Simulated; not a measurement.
A 10-atom cell of AlBO3 built on β-Ga2O3 (relaxed group C2/m), relaxed with r2SCAN. Space group C2/m (No. 12), monoclinic; conventional cell a = 11.392 Å, b = 2.658 Å, c = 5.052 Å, β = 101.1°, 7.51 Å³ an atom. Around Al lie 6 O at 1.80–2.04 Å; around B lie 4 O at 1.43–1.55 Å; around O lie 2 B at 1.55 Å and 1 Al at 1.89 Å; around O lie 1 B at 1.51 Å and 3 Al at 1.90–2.04 Å; around O lie 1 B at 1.43 Å and 2 Al at 1.80 Å.

```yaml
crystal:
  lattice:
    - [5.69315, -1.32915, 0.17491]
    - [5.69315, 1.32915, 0.17491]
    - [-1.12289, 0.00000, 4.92593]
  atoms:
    - { symbol: Al, position: [0.35101, 0.35101, 0.69170] }
    - { symbol: Al, position: [0.64899, 0.64899, 0.30830] }
    - { symbol: B, position: [0.90902, 0.90902, 0.20529] }
    - { symbol: B, position: [0.09098, 0.09098, 0.79471] }
    - { symbol: O, position: [0.51970, 0.51970, 0.75036] }
    - { symbol: O, position: [0.48030, 0.48030, 0.24964] }
    - { symbol: O, position: [0.83123, 0.83123, 0.41675] }
    - { symbol: O, position: [0.16877, 0.16877, 0.58325] }
    - { symbol: O, position: [0.15306, 0.15306, 0.06925] }
    - { symbol: O, position: [0.84694, 0.84694, 0.93075] }
```

4 runs of a PAW code on this cell differ in the functional (and in the settings that go with it). Levels are in eV from each run's valence top; v1 is the last filled band, c1 the first empty one.

Run A, mean stress -1.7 GPa (compression positive):
```
point     v2     v1     c1     c2
    Γ  -0.57  -0.01   8.46   9.19
    C  -1.37  -0.06  10.00  10.83
   Y₂  -0.90  -0.16   8.32   9.48
   M₂  -1.00  -0.29   8.83   9.44
```

Run B, mean stress 0.0 GPa (compression positive):
```
point     v2     v1    c1    c2
    Γ  -0.67  -0.02  7.22  8.00
    C  -1.41  -0.03  8.89  9.69
   Y₂  -0.92  -0.16  7.15  8.28
   M₂  -1.02  -0.30  7.61  8.20
```

Run C, mean stress +7.4 GPa (compression positive):
```
point     v2     v1    c1    c2
    Γ  -0.69  -0.03  6.38  7.05
    C  -1.41  -0.02  7.89  8.76
   Y₂  -0.93  -0.16  6.27  7.32
   M₂  -1.01  -0.32  6.73  7.30
```

Run D, mean stress -1.7 GPa (compression positive):
```
point     v2     v1     c1     c2
    Γ  -0.56  -0.01   9.23   9.98
    C  -1.37  -0.06  10.79  11.61
   Y₂  -0.91  -0.16   9.10  10.27
   M₂  -1.00  -0.29   9.61  10.23
```

Q: Match the runs to PBE, r2SCAN, HSE06, PBE0.

A: A is HSE06, B is r2SCAN, C is PBE, D is PBE0. In order of the gap: PBE 6.27, r2SCAN 7.15, HSE06 8.32, PBE0 9.10 eV. The stress vanishes for r2SCAN, which relaxed the cell.

(Calculated; spin-unpolarised; the phase may be known or hypothetical.)

The program warns that its thresholds are loose for a hybrid's stress.

The meshes of the hybrids are coarse, so their gaps aren't converged to the digits shown.

Wall times with 10 atoms in the input: PBE band structure, 8.7 s; r2SCAN single point, 20 s; PBE relaxation, 38 s; r2SCAN relaxation, 61 s; PBE0 single point, 2.4 min; HSE06 single point, 2.5 min. They ran on 4 threads of Arm Neoverse V1. Launch command: `dft run input.yaml --threads 4 --pin off --max-ram 6451MiB --backend cpu --events-out ev --progress --plain --runs-dir out`. The times give a sense of scale, and aren't a controlled comparison. The hosts were shared, and the program was a development build.
